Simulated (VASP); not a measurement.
**From an unnamed-code input to VASP: InAs (wurtzite)**

Unnamed-code input

```yaml
crystal:
  lattice:
    - [4.3120589272, 0.0, 0.0]
    - [-2.1560294636, 3.7343525736, 0.0]
    - [0.0, 0.0, 7.0791702566]
  atoms:
    - { symbol: In, position: [0.3333333333, 0.6666666667, 0.000234411] }
    - { symbol: In, position: [0.6666666667, 0.3333333333, 0.500234411] }
    - { symbol: As, position: [0.3333333333, 0.6666666667, 0.374765589] }
    - { symbol: As, position: [0.6666666667, 0.3333333333, 0.874765589] }
kpoints:
  mp_grid: { grid: [12, 12, 4] }
  band_path:
    path:
      - [0.0, 0.0, 0.0]
      - [0.5, 0.0, 0.0]
      - [0.3333333333, 0.3333333333, 0.0]
      - [0.0, 0.0, 0.5]
      - [0.5, 0.0, 0.5]
      - [0.3333333333, 0.3333333333, 0.5]
      - [0.0, 0.0, -0.025228]
    npoints: 1
hamiltonian:
  xc: pbe
scf:
  occupations: { method: fermi_dirac, width: 0.02 }
  n_extra_bands: 5
output:
  forces: true
  stress: true
  eigenvalues: true
  write_density: true
  write_potential: true
  elf: true
  volumetric_format: npy
```

Problem. Write VASP inputs for this cell and level of theory.

Solution. 

INCAR

```
LASPH = .TRUE.
SIGMA = 0.02
NELM = 120
NBANDS = 26
LREAL = .FALSE.
ENCUT = 520
EDIFF = 1E-7
ISMEAR = -1
GGA = PE
PREC = Accurate
IBRION = -1
LCHARG = .FALSE.
LWAVE = .FALSE.
NSW = 0
ISIF = 2
```

KPOINTS

```
KPOINTS created by Atomic Simulation Environment
0
Gamma
12 12 4
0 0 0
```

KPOINTS_OPT

```
special points
7
Reciprocal
0.0000000000 0.0000000000 0.0000000000 1
0.5000000000 0.0000000000 0.0000000000 1
0.3333333333 0.3333333333 0.0000000000 1
0.0000000000 0.0000000000 0.5000000000 1
0.5000000000 0.0000000000 0.5000000000 1
0.3333333333 0.3333333333 0.5000000000 1
0.0000000000 0.0000000000 -0.0252280000 1
```

POSCAR

```
In As
 1.0000000000000000
     4.3120589272454923    0.0000000000000000    0.0000000000000000
    -2.1560294636227462    3.7343525736100709   -0.0000000000000000
     0.0000000000000000   -0.0000000000000000    7.0791702566387826
 In  As
   2   2
Cartesian
 -0.0000000000000001  2.4895683824067136  0.0016594353270246
  2.1560294636227457  1.2447841912033568  3.5412445636464165
 -0.0000000000000001  2.4895683824067136  2.6530294109125192
  2.1560294636227457  1.2447841912033568  6.1926145392319114
```

VASP ran with the recommended PBE PAW datasets (36 valence electrons in the cell). Other inputs would serve too.

|  | unnamed code | VASP |
| --- | --- | --- |
| gap between bands v and c | 0.00 eV | 0.00 eV |
| least direct gap | 0.00 eV | 0.00 eV |
| pressure | 2.0 GPa | 2.1 GPa |

Each program uses its own PAW datasets. VASP's cell holds 36 valence electrons and the unnamed code's 56. The unnamed code's stress includes a Pulay correction; VASP's doesn't.

Time and hardware: the PBE single point behind this (4 atoms in its input) took 2.8 min of wall time on one MPI rank of Intel Xeon Platinum 8488C. The command was `mpirun -np 1 vasp_std`. The host was shared with other jobs.
